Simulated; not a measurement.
Computed with DFT PBE, scalar-relativistic, plane waves, PAW. All cells share a 420 eV cutoff and Γ-centred k meshes spaced about 0.3 Å⁻¹ or finer (0.25 for metals, 2π included). No spin polarisation in the final relaxations.

Each of these unrelaxed guesses is relaxed in cell and atoms within its symmetry. A guess keeps its type if space group and coordination stay and the shape of the cell changes little (axis ratios within about 15 %, angles within 6°); the volume may change.

1. Ge3Te2O

Space group Cmmm (No. 65). a = 6.137 Å, b = 9.992 Å, c = 4.606 Å, α = 90.00°, β = 90.00°, γ = 90.00°
| atom | site | symmetry | x | y | z |
| --- | --- | --- | --- | --- | --- |
| Ge | 4i | m2m | 0.5000 | 0.3441 | 0.0000 |
| Ge | 2d | mmm | 0.0000 | 0.0000 | 0.5000 |
| Te | 4f | ..2/m | 0.2500 | 0.2500 | 0.5000 |
| O | 2b | mmm | 0.5000 | 0.0000 | 0.0000 |

2. Si4C3

Space group P-43m (No. 215). a = 4.774 Å, b = 4.774 Å, c = 4.774 Å, α = 90.00°, β = 90.00°, γ = 90.00°
```csv
atom,site,symmetry,x,y,z
Si,4e,.3m,0.2843,0.7157,0.2843
C,3d,-42.m,0.0000,0.0000,0.5000
```

3. Ge3Te2O

Space group R-3m:H (No. 166). a = 4.332 Å, b = 4.332 Å, c = 24.214 Å, α = 90.00°, β = 90.00°, γ = 120.00°
```tsv
atom	site	symmetry	x	y	z
Ge	3a	-3m	0.0000	0.0000	0.0000
Ge	6c	3m	0.3333	0.6667	0.0331
Te	6c	3m	0.6667	0.3333	0.0793
O	3b	-3m	0.3333	0.6667	0.1667
```

Problem. Which keep their type?

Solution. Guess 2 keeps its type.

| guess | kept | start group | end group | V start (Å³/atom) | V end | b/a and c/a, end over start | nearest neighbours start | nearest neighbours end |
| --- | --- | --- | --- | --- | --- | --- | --- | --- |
| 1 | no | Cmmm | Cmmm | 23.5 | 26.5 | 0.70, 0.71 | Ge 7/8, O 18, Te 8 | Ge 1/4, O 2, Te 6 |
| 2 | yes | P-43m | P-43m | 15.5 | 11.8 | 1.00, 1.00 | C 4, Si 3 | C 4, Si 3 |
| 3 | no | R-3m | R-3m | 21.9 | 29.1 | 1.00, 1.17 | Ge 6/10, O 8, Te 4 | Ge 1/6, O 2, Te 6 |

Neighbours count within 15 % of an atom's shortest distance; end groups are read at 0.02 Å (0.05 Å in metals).

These runs have no spin–orbit coupling, which can matter for Te. Cells relaxed within their symmetry can be saddle points.

In counts of neighbours, a slash parts the counts of unlike sites.

Cost: 6 of the runs behind this (inputs of 6 to 7 atoms; 1 unconverged or failed) lasted 19 s to 4 min of wall time each (median 36 s), on one thread of Intel Xeon 6975P-C (Granite Rapids) or Intel Xeon Platinum 8259CL (Skylake/Cascade Lake). Launch command: `dft run input.yaml --threads 1 --pin off --max-ram 2560MiB --backend cpu --events-out ev --progress --plain --runs-dir out`. The hosts were shared with other jobs. The program was a development build.
